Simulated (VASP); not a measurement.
**WSe2: relaxation of cell and atoms with LDA**

Slab: WSe2, a slab with vacuum.

```xyz
6
Lattice="3.2104 0.0000 0.0000 -1.6052 2.7803 0.0000 0.0000 0.0000 27.4480" Properties=species:S:1:pos:R:3 pbc="T T T"
Se    0.0000    1.8535    9.0000
Se    0.0000    1.8535   12.1823
Se    0.0000    0.0000   15.2656
Se    0.0000    0.0000   18.4480
W     1.6052    0.9268   10.6103
W     0.0000    1.8535   16.8759
```

The cell was built by a generator and needn't be a form met in nature.

```yaml
Program: VASP 6.6.1
Task: relaxation of cell and atoms
Functional: LDA
Potentials_or_basis: VASP PAW LDA potentials, release 64 (Se, W_sv)
Cutoff: 600 eV
k_mesh: 12 × 12 × 1
Occupations: gaussian, width 0.03 eV
Spin: no spin polarisation
Further_INCAR_settings: ALGO = Normal; EDIFF = 1e-06; IBRION = 2; EDIFFG = -0.01; NSW = 90; ISIF = 3
```

The relaxed volume is 41.98 Å³/atom, the relaxed cell is a = 3.255 Å, b = 3.255 Å, c = 27.448 Å, α = 90.00°, β = 90.00°, γ = 120.00° and the space group after relaxing (to 0.05 Å) is P3m1 (No. 156). The energy gained by relaxing is 68.3 meV/atom. The ionic steps are 27. The largest force after relaxing is 0.005 eV/Å and the band gap on the k mesh is 1.32 eV, indirect (least direct gap 1.66 eV).

Forces in eV/Å, atoms in the order of the input:
```
Se   0.000  0.000  0.002
Se   0.000  0.000  0.000
Se   0.000  0.000  0.003
Se   0.000  0.000  0.001
W    0.000  0.000 -0.001
W    0.000  0.000 -0.005
```

Step by step:
```
step  energy change (eV)  largest force (eV/Å)  pressure (GPa)  volume (Å³)
   1              0.0000                2.3327            6.17       245.00
   2              0.1776                1.5930           -5.56       276.71
   3             -0.3650                0.4255            0.00       258.43
   4             -0.3651                0.4471            0.10       258.15
   5             -0.3970                0.2221            0.10       254.91
   6             -0.4038                0.1740            0.10       252.60
   7             -0.4038                0.2227            0.10       252.13
   8             -0.4049                0.0335            0.13       252.37
   9             -0.4049                0.0297            0.10       252.37
  10             -0.4051                0.0276            0.09       252.39
  11             -0.4055                0.0339            0.04       252.43
  12             -0.4061                0.0564           -0.05       252.52
  13             -0.4067                0.1011           -0.23       252.70
  14             -0.4067                0.1012           -0.23       252.69
  15             -0.4068                0.0999           -0.23       252.66
  16             -0.4070                0.0979           -0.22       252.60
  17             -0.4074                0.0940           -0.19       252.48
  18             -0.4080                0.0856           -0.15       252.25
  19             -0.4088                0.0691           -0.06       251.77
  20             -0.4088                0.0375            0.12       250.83
  21             -0.4091                0.0520            0.04       251.27
  22             -0.4092                0.0448            0.03       251.35
  23             -0.4096                0.0296            0.00       251.60
  24             -0.4097                0.0381           -0.05       252.09
  25             -0.4098                0.0279           -0.03       251.92
  26             -0.4098                0.0267           -0.03       251.89
  27             -0.4098                0.0050            0.00       251.85
```

Final structure:
```
CELL_PARAMETERS angstrom
3.25501 0.00000 0.00000
-1.62750 2.81892 0.00000
0.00000 0.00000 27.44796
ATOMIC_POSITIONS crystal
Se 0.33333 0.66667 0.32256
Se 0.33333 0.66667 0.44413
Se 0.00000 0.00000 0.55631
Se 0.00000 0.00000 0.67790
W 0.66667 0.33333 0.38332
W 0.33333 0.66667 0.61718
```

Levels at points of the mesh, in eV from the valence-band top:
```csv
k point,band 22,band 23,band 24,band 25,band 26,band 27,band 28,band 29,band 30,band 31
"(0.00, 0.00, 0.00)",-1.37,-1.30,-1.30,-0.78,0.00,2.87,2.87,2.97,2.97,3.10
"(0.50, 0.00, 0.00)",-2.19,-1.22,-1.11,-1.05,-0.90,2.36,2.42,2.60,2.78,3.44
```

It took 13 min on 2 MPI ranks on Intel(R) Xeon(R) 6975P-C (Granite Rapids) (shared host), peak memory 0.45 GiB a rank.

Caveat: spin-orbit coupling is left out, which moves the levels of the heavy elements. LDA gaps usually lie below the measured ones, often by a third to a half.
